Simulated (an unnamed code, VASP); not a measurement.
HfH2 in VASP and in the unnamed code

```
Hf H
1.0
     1.80507   -3.07861    0.00000
     1.80507    3.07861    0.00000
     0.00000    0.00000    2.90632
Hf H
1 2
Direct
  0.00000 0.00000 0.00000
  0.00000 0.50000 0.00000
  0.50000 0.00000 0.00000
```

Alike in both runs: task single point; functional PBE; k mesh 6 × 6 × 6; occupations gaussian, width 0.1 eV; no spin polarisation.

```csv
,VASP,unnamed code
version,VASP 6.6.1,unnamed code
potentials or method,"VASP PAW PBE potentials, release 64 (Hf_pv, H)","scalar-relativistic, plane waves, PAW"
plane-wave cutoff (eV),520,420
valence electrons in the cell,12,28
```

|  | VASP | unnamed code | unnamed code less VASP |
| --- | --- | --- | --- |
| gap on the k mesh at the Fermi level (eV) | none | none | - |
| pressure (GPa) | 16.4 | 16.4 | +0.08 |
| largest component of the traceless stress (GPa) | 4.48 | 4.33 | -0.152 |

A gap of «none» marks a metal or a gap that the smearing closes. The two sets of potentials don't hold the same shells in valence.

Caveats: the k mesh is coarse (spacing up to 0.36 Å⁻¹), so the values aren't converged; so large a pressure means that the cell lies far from this level's equilibrium, or that cutoff or potentials fall short (VASP). The runs have no spin-orbit coupling, so splittings on Hf are missing.

How long it took:

- unnamed code: 1.5 s of wall time on 1 thread of an Arm Neoverse V2, started by `dft run input.yaml --threads 1 --pin off --max-ram 2560MiB --backend cpu --events-out ev --progress --plain --runs-dir out`.

Each time is that of a single run on a shared host, so it is rough. A time includes anything else that the run computed. The unnamed code was a development build.
